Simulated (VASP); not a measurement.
## Rh (an interface model): relaxation of the atoms with PBE

Rh (an interface model):

```xyz
11
Lattice="2.7076 0.0000 0.0000 -1.3538 2.3449 0.0000 0.0000 0.0000 24.3186" Properties=species:S:1:pos:R:3 pbc="T T T"
Rh    0.0000    0.0000    0.0000
Rh    0.0000    1.5633    2.2108
Rh    1.3538    0.7816    4.4216
Rh    0.0000    0.0000    6.6323
Rh    0.0000    1.5633    8.8431
Rh    1.3538    0.7816   11.0539
Rh    0.0000    0.0000   13.2647
Rh    0.0000    1.5633   15.4754
Rh    1.3538    0.7816   17.6862
Rh    0.0000    0.0000   19.8970
Rh    0.0000    1.5633   22.1078
```

The cell was built by a generator and needn't be a form met in nature.

```json
{"Program": "VASP 6.6.1", "Task": "relaxation of the atoms", "Functional": "PBE", "Potentials or basis": "VASP PAW PBE potentials, release 64 (Rh_pv)", "Cutoff": "520 eV", "k mesh": "20 × 20 × 4", "Occupations": "methfessel-paxton, width 0.1 eV", "Spin": "no spin polarisation", "Dipole correction": "no", "Further INCAR settings": "ALGO = Fast; EDIFF = 1e-06; IBRION = 2; EDIFFG = -0.01; NSW = 90"}
```

```
Energy gained by relaxing    : 0.1 meV/atom
Ionic steps                  : 5
Pressure after relaxing      : 0.3 GPa
Largest force after relaxing : 0.010 eV/Å
Band gap on the k mesh       : none (metal or under the smearing width)
```

Forces on the atoms (eV/Å):
```
Rh   0.000  0.000  0.003
Rh   0.000  0.000  0.010
Rh   0.000  0.000  0.006
Rh   0.000  0.000 -0.003
Rh   0.000  0.000 -0.002
Rh   0.000  0.000  0.000
Rh   0.000  0.000  0.002
Rh   0.000  0.000  0.003
Rh   0.000  0.000 -0.006
Rh   0.000  0.000 -0.010
Rh   0.000  0.000 -0.003
```

The path:
```tsv
step	energy change (eV)	largest force (eV/Å)	pressure (GPa)
1	0.0000	0.1290	0.29
2	-0.0010	0.0261	0.29
3	-0.0011	0.0268	0.29
4	-0.0011	0.0283	0.29
5	-0.0011	0.0097	0.29
```

Final structure:
```xyz
11
Lattice="2.7076 0.0000 0.0000 -1.3538 2.3449 0.0000 0.0000 0.0000 24.3186" Properties=species:S:1:pos:R:3 pbc="T T T"
Rh    0.0000    0.0000    0.0080
Rh    0.0000    1.5633    2.2134
Rh    1.3538    0.7816    4.4190
Rh    0.0000    0.0000    6.6321
Rh    0.0000    1.5633    8.8428
Rh    1.3538    0.7816   11.0539
Rh    0.0000    0.0000   13.2650
Rh    0.0000    1.5633   15.4756
Rh    1.3538    0.7816   17.6888
Rh    1.3538    2.3449   19.8943
Rh    0.0000    1.5633   22.0998
```

Levels at points of the mesh, in eV from the Fermi level:
```
           k point  band 79  band 80  band 81  band 82  band 83  band 84
(0.00, 0.00, 0.00)    -1.03    -1.02    -1.02    -0.98    -0.98    -0.98
(0.50, 0.00, 0.00)     0.58     0.59     0.64     0.65     0.72     0.72
(0.00, 0.00, 0.50)    -1.03    -1.03    -0.98    -0.98    -0.85    -0.85
(0.50, 0.00, 0.50)     0.56     0.61     0.61     0.68     0.69     0.74
```

Wall time 51 min on 4 MPI ranks on Intel(R) Xeon(R) Platinum 8259CL CPU @ 2.50GHz (Skylake/Cascade Lake), on a shared host, peak memory 1.4 GiB a rank.
